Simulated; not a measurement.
An ordered 8-atom cell of Al3InAs4 on the zincblende lattice (P-43m) at its r2SCAN geometry, run in a PAW code at 2 levels of theory. No spin polarisation. The prototype was imposed, so other structures may be more stable.

The r2SCAN input:
```yaml
crystal:
  lattice:
    - [5.7799781593, 0.0, 0.0]
    - [0.0, 5.7799781593, 0.0]
    - [0.0, 0.0, 5.7799781593]
  atoms:
    - { symbol: Al, position: [0.5, 0.0, 0.0] }
    - { symbol: As, position: [0.7605145747, 0.2394854253, 0.2394854253] }
    - { symbol: Al, position: [0.0, 0.5, 0.0] }
    - { symbol: As, position: [0.2394854253, 0.7605145747, 0.2394854253] }
    - { symbol: Al, position: [0.0, 0.0, 0.5] }
    - { symbol: As, position: [0.2394854253, 0.2394854253, 0.7605145747] }
    - { symbol: In, position: [0.5, 0.5, 0.5] }
    - { symbol: As, position: [0.7605145747, 0.7605145747, 0.7605145747] }
kpoints:
  mp_grid: { grid: [4, 4, 4] }
  band_path:
    path: [[0.0, 0.0, 0.0], [0.0, 0.5, 0.0], [0.5, 0.5, 0.0], [0.5, 0.5, 0.5]]
    npoints: 1
hamiltonian:
  xc: r2scan
scf:
  occupations: { method: fixed }
  n_extra_bands: 6
output:
  forces: true
  stress: true
  eigenvalues: true
  write_density: true
  write_potential: true
  elf: true
  volumetric_format: npy
```

Main results, then, where recorded, the levels near the gap in eV from the Fermi energy (columns number the bands from 0), one row a point of the path (Γ, X, M, R):
```
Crystal: 8 atoms, lattice volume = 193.098 Å³
Symmetry: 24 space group operations
Space group: P-43m (ITA 215)
```
```
Basis set: ecut = 500 eV, 4945 PW (Γ)
k-points: 10 of 64 (time reversal used)
SCF converged after 7 iterations
Free energy (F): -26695.815463 eV
Fermi energy:    6.446888 eV
--- Forces (eV/Å), atoms counted from 1 ---
  atom   1  Al      0.00000      0.00000      0.00000
  atom   2  As      0.00003    -0.00003    -0.00003
  atom   3  Al      0.00000      0.00000      0.00000
  atom   4  As    -0.00003      0.00003    -0.00003
  atom   5  Al      0.00000      0.00000      0.00000
  atom   6  As    -0.00003    -0.00003      0.00003
  atom   7  In      0.00000      0.00000      0.00000
  atom   8  As      0.00003      0.00003      0.00003
--- Stress (GPa, compression-positive) ---
       -0.007818       0.000000       0.000000
        0.000000      -0.007818       0.000000
        0.000000       0.000000      -0.007818
  P = ⅓ Tr σ = -0.0078 GPa (-0.078 kbar)
```
```tsv
band_37	band_38	band_39	band_40	band_41	band_42	band_43
-2.182	0.000	0.000	0.000	1.883	1.923	1.923
-1.534	-1.534	-1.141	-1.141	2.760	3.022	3.804
-1.306	-0.930	-0.737	-0.737	3.457	3.457	3.594
-1.026	-0.540	-0.540	-0.540	1.950	2.355	2.355
```

The r2SCAN gap is direct at Γ: 1.88 eV.

Question: In the first input these blocks are replaced (the band path and keys that only write files left aside):
```yaml
hamiltonian:
  xc: pbe0
```
What comes out?

Answer:
```
Basis set: ecut = 420 eV, 3791 PW (Γ)
k-points: 10 of 64 (time reversal used)
hybrid outer 1: dexx = +3.776e-2 eV, tail = 1.75e-4 eV
hybrid outer 2: dexx = +7.020e-6 eV, tail = 1.25e-7 eV, Δε = 2.44e-3 eV, ΔF = 4.82e-4 eV/Å
hybrid outer 3: dexx = +9.542e-10 eV, tail = 8.41e-10 eV, Δε = 5.73e-5 eV, ΔF = 2.24e-5 eV/Å
hybrid SCF converged: 3 outer / 16 inner (+3 warm-up)
Free energy (F): -26648.212459 eV
Fermi energy:    5.914102 eV
--- Forces (eV/Å), atoms counted from 1 ---
  atom   1  Al      0.00000      0.00000      0.00000
  atom   2  As    -0.02407      0.02407      0.02407
  atom   3  Al      0.00000      0.00000      0.00000
  atom   4  As      0.02407    -0.02407      0.02407
  atom   5  Al      0.00000      0.00000      0.00000
  atom   6  As      0.02407      0.02407    -0.02407
  atom   7  In      0.00000      0.00000      0.00000
  atom   8  As    -0.02407    -0.02407    -0.02407
--- Stress (GPa, compression-positive) ---
       -0.020002       0.000000       0.000000
        0.000000      -0.020002       0.000000
        0.000000       0.000000      -0.020002
  P = ⅓ Tr σ = -0.0200 GPa (-0.200 kbar)
```
```tsv
band_37	band_38	band_39	band_40	band_41	band_42	band_43
-2.360	0.000	0.000	0.000	2.779	2.831	2.831
-1.662	-1.662	-1.244	-1.244	3.740	3.966	4.808
-1.408	-1.015	-0.803	-0.803	4.460	4.460	4.668
-1.113	-0.591	-0.591	-0.591	2.917	3.254	3.254
```
The PBE0 gap is direct at Γ: 2.78 eV. The mean stress, 0.0 GPa, is small, and the program warns that its thresholds are loose for a hybrid's stress.

Totals of different functionals can't be compared.

Spin-orbit coupling is left out, which matters wherever the heavy atoms make up the band edges.

The meshes of the hybrids are coarse, so their gaps aren't converged to the digits shown.

Wall-clock times with 8 atoms in the input: r2SCAN single point, 6.4 s; PBE band structure, 7.9 s; PBE relaxation, 8.8 s; r2SCAN relaxation, 20 s; PBE0 single point, 2.5 min. They ran on 4 threads of Intel Xeon Platinum 8259CL (Skylake/Cascade Lake). Launch command: `dft run input.yaml --threads 4 --pin off --max-ram 6451MiB --backend cpu --events-out ev --progress --plain --runs-dir out`. This isn't a like-for-like benchmark. The hosts were shared, so the times are rough. The program was a development build.
